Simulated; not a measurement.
**Trial structures of Mg₃SnSe₄**

Mg₃SnSe₄ was placed in 7 structures, borrowed from other compounds or built from prototypes, and relaxed with PBEsol and then r2SCAN+rVV10, symmetry kept. Energies are static, from a final single point; gaps are the least over its mesh and special points. Computed values alone, no measurements; non-magnetic cells, some hypothetical.

```csv
start,ends in,volume (Å³/atom),"energy, r2SCAN+rVV10 (meV/atom)","gap, r2SCAN+rVV10 (eV)",shaken (PBEsol)
Ca3CdO4 type (No. 65),Cmmm,22.22,0,0.92,returns (8 atoms)
Ca3CdO4 type (No. 123),P4/mmm,22.24,6,metal,returns (8 atoms)
Sr3PbS4 type (No. 47),Pmmm,22.31,3,0.14,returns (8 atoms)
Li3SbS4 type (No. 121),I-42m,28.63,78,1.23,falls 8 meV
Al3GaN4 type (No. 6),Pm,26.99,48,1.34,returns (8 atoms)
Na3PSe4 type (No. 217),I-43m,21.52,495,0.09,falls 379 meV
Mg3NiO4 type (No. 221),Pm-3m,22.36,20,metal,returns (8 atoms)
```
Energies count from the lowest cell; the last column tells what a randomly displaced small cell does when relaxed without symmetry, which tests only the distortions that fit it.

The two lowest cells, from Ca3CdO4 type (No. 65) and Sr3PbS4 type (No. 47), differ by 3 meV an atom, too little for a functional to decide. Other structures, not tried here, could lie lower.

The cells shaken are PBEsol's, whose volumes can differ from those tabled by ten per cent. The falls are PBEsol's, in meV an atom on the shaken cell's own mesh; a cell that falls isn't a minimum, and its place in the table may change once it distorts.

The cells in order of energy (the first three):
- Ca3CdO4 type (No. 65): Cmmm, 22.22 Å³ an atom. Mg is surrounded by 6 Se at 2.71 Å; Mg is surrounded by 6 Se at 2.81 Å; Sn is surrounded by 6 Se at 2.91–2.92 Å; Se is surrounded by 5 Mg at 2.71–2.81 Å and 1 Sn at 2.91 Å; Se is surrounded by 4 Mg at 2.71–2.81 Å and 2 Sn at 2.92 Å.
- Sr3PbS4 type (No. 47): Pmmm, 22.31 Å³ an atom. Mg is surrounded by 6 Se at 2.76–2.85 Å; Mg is surrounded by 6 Se at 2.68–2.85 Å; Sn is surrounded by 6 Se at 2.85–2.92 Å; Se is surrounded by 6 Mg at 2.76–2.85 Å; Se is surrounded by 4 Mg at 2.68–2.85 Å and 2 Sn at 2.92 Å; Se is surrounded by 4 Mg at 2.84 Å and 2 Sn at 2.85 Å.
- Ca3CdO4 type (No. 123): P4/mmm, 22.24 Å³ an atom. Mg is surrounded by 6 Se at 2.70–2.88 Å; Mg is surrounded by 6 Se at 2.67–2.82 Å; Sn is surrounded by 6 Se at 2.82–2.91 Å; Se is surrounded by 5 Mg at 2.67–2.82 Å and 1 Sn at 2.91 Å; Se is surrounded by 4 Sn at 2.82 Å and 2 Mg at 2.88 Å; Se is surrounded by 6 Mg at 2.70–2.82 Å.

The lowest symmetric cell:
```
CELL_PARAMETERS angstrom
3.98819 -5.61583 0.00000
3.98819 5.61583 0.00000
0.00000 0.00000 3.96775
ATOMIC_POSITIONS crystal
Mg 0.50000 0.50000 0.00000
Mg 0.50000 0.00000 0.50000
Mg 0.00000 0.50000 0.50000
Sn 0.00000 0.00000 0.00000
Se 0.25909 0.74091 0.00000
Se 0.26873 0.26873 0.50000
Se 0.73127 0.73127 0.50000
Se 0.74091 0.25909 0.00000
```

No spin-orbit coupling is included; it can move band edges with weight on the heavy atoms by tenths of an eV.

Wall times with 8 atoms in the input: r2SCAN+rVV10 single point (7 runs), 13 to 56 s each; PBEsol relaxation (14 runs), 9.1 s to 4.7 min each; r2SCAN+rVV10 relaxation (7 runs), 21 s to 6 min each. They ran on 4 threads of Arm Neoverse V1 or Arm Neoverse V2. Launch command: `dft run input.yaml --threads 4 --pin off --max-ram 4608MiB --backend cpu --events-out ev --progress --plain --runs-dir out`. Each time covers all that its run computed. The hosts were shared with other jobs. The program was a development build.
